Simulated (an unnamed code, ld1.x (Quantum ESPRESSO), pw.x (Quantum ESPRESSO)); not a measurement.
From atom to crystal: TM potential for rhodium

```json
{"Element": "Rh", "Generator": "ld1.x (Quantum ESPRESSO) 7.5", "Type": "norm-conserving Troullier–Martins (Kleinman–Bylander form)", "Functional": "PBE", "Relativity": "scalar-relativistic", "Frozen core": "[Kr]", "Valence charge": "9", "Reference configuration": "4d8 5s1 5p0", "Partial waves": "5p (bound, empty): rc 2.85 bohr; 4d (bound): rc 1.75 bohr; 4f channel at 0.15 Ry: rc 2.65 bohr; 5s (bound): rc 2.60 bohr", "Local potential": "the s channel", "Core correction": "Bessel-smoothed model core inside 1.45 bohr"}
```

Atomic tests: cutoffs needed: 55 Ry and 70 Ry (the cutoffs (Ry, on a coarse ladder) from which the occupation-weighted sum of valence levels, in a spherical-Bessel basis at the reference potential, stays within 10 and 1 mRy of its value at 400 Ry); ghost test: no extra level below or beside the all-electron valence levels (p, d, f, s tested) (spherical-Bessel basis up to 400 Ry, 20 bohr box); largest excitation error: -1874 meV (all-electron minus pseudo) for 4d5 5s0 5p0, out of 7 test configurations.

Crystal test: bcc Rh in pw.x 7.5, no spin, 15³ k-points, Fermi–Dirac smearing 0.01 Ry, cutoffs 85/340 Ry. The lattice is a test structure that the element need not adopt, and mesh and smearing are coarse.

pw.x input:

```
&control
  calculation='scf', prefix='x', pseudo_dir='./', outdir='./tmp', tstress=.true., disk_io='none'
/
&system
  ibrav=0, nat=1, ntyp=1, ecutwfc=85, ecutrho=340, nbnd=12,
  occupations='smearing', smearing='fd', degauss=0.01
/
&electrons
  conv_thr=1e-09, mixing_beta=0.4, electron_maxstep=70
/
ATOMIC_SPECIES
Rh 1.0 Rh.UPF
CELL_PARAMETERS angstrom
  -1.53742867 1.53742867 1.53742867
  1.53742867 -1.53742867 1.53742867
  1.53742867 1.53742867 -1.53742867
ATOMIC_POSITIONS crystal
Rh 0.0000 0.0000 0.0000
K_POINTS automatic
15 15 15 0 0 0
```

```bash
pw.x < Rh.scf.in > Rh.scf.out
```

Task: How does the run end?

Result: It converges; the pressure is 4.19 GPa against -0.18 GPa from all-electron LAPW. The largest radius (2.85 bohr) exceeds half the bond length (2.52 bohr), so the spheres overlap, which is one possible source of error among others. This is a poor potential for the solid. The log shows:

```
     number of electrons       =         9.00
     number of Kohn-Sham states=           12
     kinetic-energy cutoff     =      85.0000  Ry
     charge density cutoff     =     340.0000  Ry
     scf convergence threshold =      1.0E-09
     Exchange-correlation= PBE
     number of k points=   120  Fermi-Dirac smearing, width (Ry)=  0.0100
     iteration #  1     ecut=    85.00 Ry     beta= 0.40
     total energy              =     -64.25040515 Ry
     estimated scf accuracy    <       0.09019637 Ry
     iteration #  2     ecut=    85.00 Ry     beta= 0.40
     total energy              =     -64.26410176 Ry
     estimated scf accuracy    <       0.00142023 Ry
     iteration #  3     ecut=    85.00 Ry     beta= 0.40
     total energy              =     -64.26431474 Ry
     estimated scf accuracy    <       0.00015926 Ry
     iteration #  4     ecut=    85.00 Ry     beta= 0.40
     total energy              =     -64.26432189 Ry
     estimated scf accuracy    <       0.00000198 Ry
     iteration #  5     ecut=    85.00 Ry     beta= 0.40
     total energy              =     -64.26432239 Ry
     estimated scf accuracy    <       0.00000038 Ry
     iteration #  6     ecut=    85.00 Ry     beta= 0.40
     total energy              =     -64.26432242 Ry
     estimated scf accuracy    <          4.9E-09 Ry
     iteration #  7     ecut=    85.00 Ry     beta= 0.40
     the Fermi energy is    15.0401 ev
!    total energy              =     -64.26432242 Ry
     estimated scf accuracy    <          1.3E-10 Ry
     smearing contrib. (-TS)   =      -0.00955717 Ry
     The total energy is F=E-TS. E is the sum of the following terms:
     one-electron contribution =      13.09201619 Ry
     hartree contribution      =       4.34225539 Ry
     xc contribution           =     -30.95830864 Ry
     ewald contribution        =     -50.73072819 Ry
     convergence has been achieved in   7 iterations
          total   stress  (Ry/bohr**3)                   (kbar)     P=       41.85
     Message from routine punch:
     Nothing written, as per user request (disk_io='none')
```

One of the runs behind this needed 1.6 s (wall time) on one thread of Arm Neoverse V1. The machine was shared with other jobs.
